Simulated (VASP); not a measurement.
# MnSi (F-43m) in VASP: a series of runs, part 2 of 3

VASP 6.6.1. Earlier steps stand in the parts before.

## (3) Optical spectrum, SCAN+D3+U, collinear spin, ferromagnetic start

This run uses another cell than the first one: it holds 8 atoms, not 2.

The input, INCAR:

```
SYSTEM = MnSi
PREC     = Accurate       ! precision mode
ENCUT    = 520            ! plane-wave cutoff, eV
EDIFF    = 1E-7           ! SCF threshold, eV
ISMEAR   = 0              ! smearing method
SIGMA    = 0.01           ! smearing width, eV
LREAL    = .False.        ! projectors in reciprocal space
LASPH    = .True.         ! aspherical terms in the spheres
NELM     = 120            ! most SCF steps
ALGO     = Normal         ! electronic algorithm
ISIF     = 2              ! what is computed and relaxed
LWAVE    = .False.        ! write WAVECAR
LCHARG   = .False.        ! write CHGCAR
ISPIN    = 2              ! spin polarisation
MAGMOM   = 4 4 4 4 0 0 0 0 ! initial moments
LORBIT   = 11             ! projections on sites
LMAXMIX  = 4              ! l up to which the mixer works
LDAU     = .True.         ! DFT+U
LDAUTYPE = 2            
LDAUL    = 2 -1           ! shell
LDAUU    = 7 0            ! U, eV
LDAUJ    = 0.5 0        
LDAUPRINT= 1            
METAGGA  = SCAN           ! meta-GGA
LMIXTAU  = .True.       
IVDW     = 11             ! dispersion correction
LOPTICS  = .True.         ! frequency-dependent dielectric function
NBANDS   = 82             ! bands
NEDOS    = 2000           ! points of the DOS
CSHIFT   = 0.1
```

The input, MnSi.cif:

```cif
data_MnSi
_cell_length_a 5.05444920
_cell_length_b 5.05444920
_cell_length_c 5.05444920
_cell_angle_alpha 90.00000000
_cell_angle_beta 90.00000000
_cell_angle_gamma 90.00000000
_space_group_name_H-M_alt 'F-43m'
_space_group_name_Hall 'F -4 2 3'
_space_group_IT_number 216
loop_
_space_group_symop_operation_xyz
'x,y,z'
'y,-x,-z'
'-x,-y,z'
'-y,x,-z'
'x,-y,-z'
'y,x,z'
'-x,y,-z'
'-y,-x,z'
'z,x,y'
'-z,y,-x'
'z,-x,-y'
'-z,-y,x'
'-z,x,-y'
'z,y,x'
'-z,-x,y'
'z,-y,-x'
'y,z,x'
'-x,-z,y'
'-y,z,-x'
'x,-z,-y'
'-y,-z,x'
'x,z,y'
'y,-z,-x'
'-x,z,-y'
'x,y+1/2,z+1/2'
'y,-x+1/2,-z+1/2'
'-x,-y+1/2,z+1/2'
'-y,x+1/2,-z+1/2'
'x,-y+1/2,-z+1/2'
'y,x+1/2,z+1/2'
'-x,y+1/2,-z+1/2'
'-y,-x+1/2,z+1/2'
'z,x+1/2,y+1/2'
'-z,y+1/2,-x+1/2'
'z,-x+1/2,-y+1/2'
'-z,-y+1/2,x+1/2'
'-z,x+1/2,-y+1/2'
'z,y+1/2,x+1/2'
'-z,-x+1/2,y+1/2'
'z,-y+1/2,-x+1/2'
'y,z+1/2,x+1/2'
'-x,-z+1/2,y+1/2'
'-y,z+1/2,-x+1/2'
'x,-z+1/2,-y+1/2'
'-y,-z+1/2,x+1/2'
'x,z+1/2,y+1/2'
'y,-z+1/2,-x+1/2'
'-x,z+1/2,-y+1/2'
'x+1/2,y,z+1/2'
'y+1/2,-x,-z+1/2'
'-x+1/2,-y,z+1/2'
'-y+1/2,x,-z+1/2'
'x+1/2,-y,-z+1/2'
'y+1/2,x,z+1/2'
'-x+1/2,y,-z+1/2'
'-y+1/2,-x,z+1/2'
'z+1/2,x,y+1/2'
'-z+1/2,y,-x+1/2'
'z+1/2,-x,-y+1/2'
'-z+1/2,-y,x+1/2'
'-z+1/2,x,-y+1/2'
'z+1/2,y,x+1/2'
'-z+1/2,-x,y+1/2'
'z+1/2,-y,-x+1/2'
'y+1/2,z,x+1/2'
'-x+1/2,-z,y+1/2'
'-y+1/2,z,-x+1/2'
'x+1/2,-z,-y+1/2'
'-y+1/2,-z,x+1/2'
'x+1/2,z,y+1/2'
'y+1/2,-z,-x+1/2'
'-x+1/2,z,-y+1/2'
'x+1/2,y+1/2,z'
'y+1/2,-x+1/2,-z'
'-x+1/2,-y+1/2,z'
'-y+1/2,x+1/2,-z'
'x+1/2,-y+1/2,-z'
'y+1/2,x+1/2,z'
'-x+1/2,y+1/2,-z'
'-y+1/2,-x+1/2,z'
'z+1/2,x+1/2,y'
'-z+1/2,y+1/2,-x'
'z+1/2,-x+1/2,-y'
'-z+1/2,-y+1/2,x'
'-z+1/2,x+1/2,-y'
'z+1/2,y+1/2,x'
'-z+1/2,-x+1/2,y'
'z+1/2,-y+1/2,-x'
'y+1/2,z+1/2,x'
'-x+1/2,-z+1/2,y'
'-y+1/2,z+1/2,-x'
'x+1/2,-z+1/2,-y'
'-y+1/2,-z+1/2,x'
'x+1/2,z+1/2,y'
'y+1/2,-z+1/2,-x'
'-x+1/2,z+1/2,-y'
loop_
_atom_site_label
_atom_site_type_symbol
_atom_site_symmetry_multiplicity
_atom_site_Wyckoff_symbol
_atom_site_fract_x
_atom_site_fract_y
_atom_site_fract_z
_atom_site_occupancy
Mn1 Mn 4 a 0.0000000000 0.0000000000 0.0000000000 1
Si1 Si 4 d 0.2500000000 0.2500000000 0.7500000000 1
```

The input, KPOINTS:

```
regular mesh
0
Gamma
  5 5 5
  0 0 0
```

The input, POSCAR:

```
Mn Si
 1.0000000000000000
     5.0544491999999996    0.0000000000000000    0.0000000000000000
     0.0000000000000000    5.0544491999999996    0.0000000000000000
     0.0000000000000000    0.0000000000000000    5.0544491999999996
 Mn  Si 
   4   4
Cartesian
  0.0000000000000000  0.0000000000000000  0.0000000000000000
  0.0000000000000000  2.5272245999999998  2.5272245999999998
  2.5272245999999998  0.0000000000000000  2.5272245999999998
  2.5272245999999998  2.5272245999999998  0.0000000000000000
  1.2636122999999999  1.2636122999999999  3.7908368999999991
  1.2636122999999999  3.7908368999999995  1.2636123000000006
  3.7908368999999995  3.7908368999999995  3.7908368999999991
  3.7908368999999995  1.2636122999999999  1.2636123000000006
```

Potentials or basis: VASP PAW PBE potentials, release 64 (Mn_pv, Si).

The run is started by

```console
$ ase convert -i cif -o vasp MnSi.cif POSCAR
$ cat potpaw_PBE.64/Mn_pv/POTCAR potpaw_PBE.64/Si/POTCAR > POTCAR
$ mpirun -np 1 vasp_std > vasp.out
```

OUTCAR:

```text
SYSTEM = MnSi
   PREC = Accurate
   ENCUT = 520
   EDIFF = 1E-7
   ISMEAR = 0
   LREAL = .False.
   LASPH = .True.
   NELM = 120
   ISIF = 2
   ISPIN = 2
   LORBIT = 11
   METAGGA = SCAN
   IVDW = 11
 IVDW          = 11

 ion  position               nearest neighbor table
   1  0.000  0.000  0.000-   5 2.19   6 2.19   7 2.19   8 2.19
   2  0.000  0.500  0.500-   5 2.19   6 2.19   7 2.19   8 2.19
   3  0.500  0.000  0.500-   5 2.19   6 2.19   7 2.19   8 2.19
   4  0.500  0.500  0.000-   5 2.19   6 2.19   7 2.19   8 2.19
   5  0.250  0.250  0.750-   1 2.19   2 2.19   3 2.19   4 2.19
   6  0.250  0.750  0.250-   1 2.19   2 2.19   3 2.19   4 2.19
   7  0.750  0.750  0.750-   1 2.19   2 2.19   3 2.19   4 2.19
   8  0.750  0.250  0.250-   1 2.19   2 2.19   3 2.19   4 2.19

  LATTYP: Found a simple cubic cell.
 ALAT       =     5.0544492000

  Lattice vectors:

 A1 = (   5.0544492000,   0.0000000000,   0.0000000000)
 A2 = (   0.0000000000,   5.0544492000,   0.0000000000)
 A3 = (   0.0000000000,   0.0000000000,   5.0544492000)

Analysis of symmetry for initial positions (statically):
=====================================================================
 Subroutine PRICEL returns following result:

  LATTYP: Found a face centered cubic cell.
 ALAT       =     5.0544492000
[... 12 lines left out ...]
 Subroutine GETGRP returns: Found 24 space group operations
 (whereof 24 operations were pure point group operations)
 out of a pool of 48 trial point group operations.

The static configuration has the point symmetry T_d .

Analysis of symmetry for dynamics (positions and initial velocities):
=====================================================================
 Subroutine PRICEL returns following result:

  LATTYP: Found a face centered cubic cell.
 ALAT       =     5.0544492000
[... 12 lines left out ...]
 Subroutine GETGRP returns: Found 24 space group operations
 (whereof 24 operations were pure point group operations)
 out of a pool of 48 trial point group operations.

The dynamic configuration has the point symmetry T_d .

Analysis of structural, dynamic, and magnetic symmetry:
=====================================================================
 Subroutine PRICEL returns following result:

  LATTYP: Found a face centered cubic cell.
 ALAT       =     5.0544492000
[... 12 lines left out ...]
 Subroutine GETGRP returns: Found 24 space group operations
 (whereof 24 operations were pure point group operations)
 out of a pool of 48 trial point group operations.

The overall configuration has the point symmetry T_d .

 Subroutine INISYM returns: Found 24 space group operations
 (whereof 24 operations are pure point group operations),
 and found     4 'primitive' translations

[... 1283 lines left out ...]
 POSITION                                       TOTAL-FORCE (eV/Angst)
 -----------------------------------------------------------------------------------
      0.00000      0.00000      0.00000        -0.000000      0.000000     -0.000000
      0.00000      2.52722      2.52722         0.000000     -0.000000     -0.000000
      2.52722      0.00000      2.52722        -0.000000      0.000000     -0.000000
      2.52722      2.52722      0.00000        -0.000000     -0.000000     -0.000000
      1.26361      1.26361      3.79084         0.000000     -0.000000      0.000000
      1.26361      3.79084      1.26361         0.000000     -0.000000      0.000000
      3.79084      3.79084      3.79084         0.000000     -0.000000      0.000000
      3.79084      1.26361      1.26361         0.000000     -0.000000      0.000000
 -----------------------------------------------------------------------------------
    total drift:                               -0.000000     -0.000000     -0.000000

  FREE ENERGIE OF THE ION-ELECTRON SYSTEM (eV)
  ---------------------------------------------------
  free  energy   TOTEN  =       -90.6974329917 eV

  energy  without entropy=      -90.6971535156  energy(sigma->0) =      -90.69729325

[... 8 lines left out ...]
  --------------------------------------------------------------------------------------------------------------
     0.00000     0.00000     0.00000     0.00000     0.00000     0.00000     0.00000
     0.90435     4.55983     4.55983     4.55983    -0.00000    -0.00000    -0.00000
     1.80870    14.11821    14.11821    14.11821     0.00000     0.00000    -0.00000
     2.71305     5.84738     5.84738     5.84738     0.00000    -0.00000    -0.00000
     3.61740     9.12946     9.12946     9.12946     0.00000     0.00000     0.00000
     4.52175     6.20334     6.20334     6.20334    -0.00000    -0.00000    -0.00000
[... 92 lines left out ...]
    88.62628     0.00014     0.00014     0.00014     0.00000    -0.00000    -0.00000
    89.53063     0.00013     0.00013     0.00013     0.00000    -0.00000    -0.00000

  frequency dependent      REAL DIELECTRIC FUNCTION (independent particle, no local field effects) density-density
     E(ev)        X           Y           Z          XY          YZ          ZX
  --------------------------------------------------------------------------------------------------------------
     0.00000    15.04947    15.04947    15.04947     0.00000    -0.00000    -0.00000
     0.90435    17.02961    17.02961    17.02961     0.00000     0.00000    -0.00000
     1.80870     0.51521     0.51521     0.51521    -0.00000    -0.00000     0.00000
     2.71305     1.86763     1.86763     1.86763     0.00000    -0.00000     0.00000
     3.61740     5.63543     5.63543     5.63543    -0.00000    -0.00000     0.00000
     4.52175    -1.91183    -1.91183    -1.91183    -0.00000    -0.00000    -0.00000
[... 92 lines left out ...]
    88.62628     0.94975     0.94975     0.94975    -0.00000    -0.00000     0.00000
    89.53063     0.95099     0.95099     0.95099    -0.00000    -0.00000     0.00000

  frequency dependent IMAGINARY DIELECTRIC FUNCTION (independent particle, no local field effects) current-current
     E(ev)      X         Y         Z        XY        YZ        ZX
  --------------------------------------------------------------------------------------------------------------
     0.00000    62.01101    62.01101    62.01101    -0.00000    -0.00000     0.00000
     0.90435     8.07152     8.07152     8.07152    -0.00000    -0.00000     0.00000
     1.80870    13.98686    13.98686    13.98686    -0.00000    -0.00000    -0.00000
     2.71305     5.90847     5.90847     5.90847     0.00000     0.00000     0.00000
     3.61740     9.39000     9.39000     9.39000    -0.00000    -0.00000    -0.00000
     4.52175     6.06927     6.06927     6.06927    -0.00000     0.00000    -0.00000
[... 92 lines left out ...]
    88.62628     0.00003     0.00003     0.00003     0.00000     0.00000     0.00000
    89.53063     0.00003     0.00003     0.00003     0.00000     0.00000     0.00000

  frequency dependent      REAL DIELECTRIC FUNCTION (independent particle, no local field effects) current-current
     E(ev)        X           Y           Z          XY          YZ          ZX
  --------------------------------------------------------------------------------------------------------------
     0.00000    14.79691    14.79691    14.79691    -0.00000    -0.00000     0.00000
     0.90435    15.91596    15.91596    15.91596    -0.00000    -0.00000     0.00000
     1.80870    -0.99609    -0.99609    -0.99609     0.00000     0.00000    -0.00000
     2.71305     1.46833     1.46833     1.46833     0.00000     0.00000    -0.00000
     3.61740     5.15063     5.15063     5.15063     0.00000     0.00000     0.00000
     4.52175    -2.18250    -2.18250    -2.18250     0.00000    -0.00000     0.00000
[... 92 lines left out ...]
    88.62628     0.94976     0.94976     0.94976     0.00000    -0.00000    -0.00000
    89.53063     0.95101     0.95101     0.95101     0.00000    -0.00000    -0.00000

 total charge

# of ion       s       p       d       tot
------------------------------------------
    1        0.496   6.359   5.101  11.955
    2        0.496   6.359   5.101  11.955
    3        0.496   6.359   5.101  11.955
    4        0.496   6.359   5.101  11.955
    5        0.852   1.085   0.000   1.937
    6        0.852   1.085   0.000   1.937
    7        0.852   1.085   0.000   1.937
    8        0.852   1.085   0.000   1.937
--------------------------------------------------
tot          5.391  29.775  20.404  55.570

 magnetization (x)

# of ion       s       p       d       tot
------------------------------------------
    1        0.056  -0.050   3.866   3.872
    2        0.056  -0.050   3.866   3.872
    3        0.056  -0.050   3.866   3.872
    4        0.056  -0.050   3.866   3.872
    5       -0.071  -0.485   0.000  -0.555
    6       -0.071  -0.485   0.000  -0.555
    7       -0.071  -0.485   0.000  -0.555
    8       -0.071  -0.485   0.000  -0.555
--------------------------------------------------
tot         -0.057  -2.140  15.463  13.266
```

Run time: 13 min. Hardware: 1 thread of AMD EPYC 9R45 (Zen 5), shared host; peak memory 0.49 GiB.

What came out:

```
Free energy                                           : -90.6974 eV
Pressure                                              : 43.5 GPa
Band gap on the k mesh                                : none (metal or under the smearing width)
Net moment                                            : 12.00 μB per cell
Site moments                                          : Mn +3.87; Si -0.56 μB
Valence electrons inside the program's atomic spheres : Mn 11.96; Si 1.94
Dispersion energy per atom                            : -0.108 eV
```

Dielectric function (mean over the directions given):
| energy (eV) | real part | imaginary part |
| --- | --- | --- |
| 0.27 | 15.45 | 0.32 |
| 0.72 | 19.00 | 3.36 |
| 1.27 | 15.08 | 17.05 |
| 1.72 | 3.74 | 19.82 |
| 2.26 | 4.10 | 10.77 |
| 2.71 | 1.87 | 5.85 |
| 3.26 | 4.12 | 6.00 |
| 3.80 | 3.05 | 10.97 |
| 4.25 | 0.39 | 7.28 |
| 4.79 | -0.49 | 5.15 |
| 5.25 | -0.24 | 4.11 |
| 5.79 | -0.37 | 4.14 |
| 6.33 | 1.30 | 3.77 |
| 6.78 | 0.17 | 4.03 |
| 7.33 | -0.99 | 2.41 |
| 7.78 | 0.29 | 2.53 |
| 8.32 | 0.46 | 1.75 |
| 8.86 | 1.51 | 2.82 |
| 9.31 | 0.22 | 3.71 |
| 9.86 | -1.37 | 3.12 |
| 10.31 | -0.72 | 1.85 |
| 10.85 | -0.44 | 1.53 |
| 11.30 | -0.85 | 2.03 |
| 11.85 | -0.54 | 1.36 |
| 12.39 | -0.10 | 1.13 |
| 12.84 | -0.28 | 1.24 |
| 13.38 | 0.05 | 0.95 |
| 13.84 | -0.03 | 1.23 |
| 14.38 | -0.15 | 0.90 |
| 14.92 | -0.03 | 0.78 |
| 15.37 | 0.16 | 0.64 |
| 15.92 | 0.11 | 0.63 |
| 16.37 | 0.20 | 0.64 |
| 16.91 | 0.07 | 0.64 |
| 17.45 | 0.12 | 0.53 |
| 17.91 | 0.17 | 0.38 |
| 18.45 | 0.34 | 0.39 |
| 18.90 | 0.28 | 0.45 |
| 19.44 | 0.26 | 0.39 |
| 19.99 | 0.37 | 0.34 |

Eigenvalues of the final occupation matrices:
```
    site  spin  trace               eigenvalues
site 1 d     1   4.50  0.90 0.90 0.90 0.91 0.91
site 1 d     2   0.63  0.06 0.06 0.17 0.17 0.17
site 2 d     1   4.50  0.90 0.90 0.90 0.91 0.91
site 2 d     2   0.63  0.06 0.06 0.17 0.17 0.17
site 3 d     1   4.50  0.90 0.90 0.90 0.91 0.91
site 3 d     2   0.63  0.06 0.06 0.17 0.17 0.17
site 4 d     1   4.50  0.90 0.90 0.90 0.91 0.91
site 4 d     2   0.63  0.06 0.06 0.17 0.17 0.17
```

Caveat: the pressure on the cell as given is tens of GPa; spectra need much finer meshes, so this one isn't converged; independent-particle spectra lack excitons; the intraband (Drude) part of a metal's response may be missing; the PAW data sets were made with another functional, which shifts forces and pressure a little; pairwise dispersion overbinds metals, which lowers pressure and volume; the U is typed as a test and isn't derived for this compound.

[end of part 2 of 3]
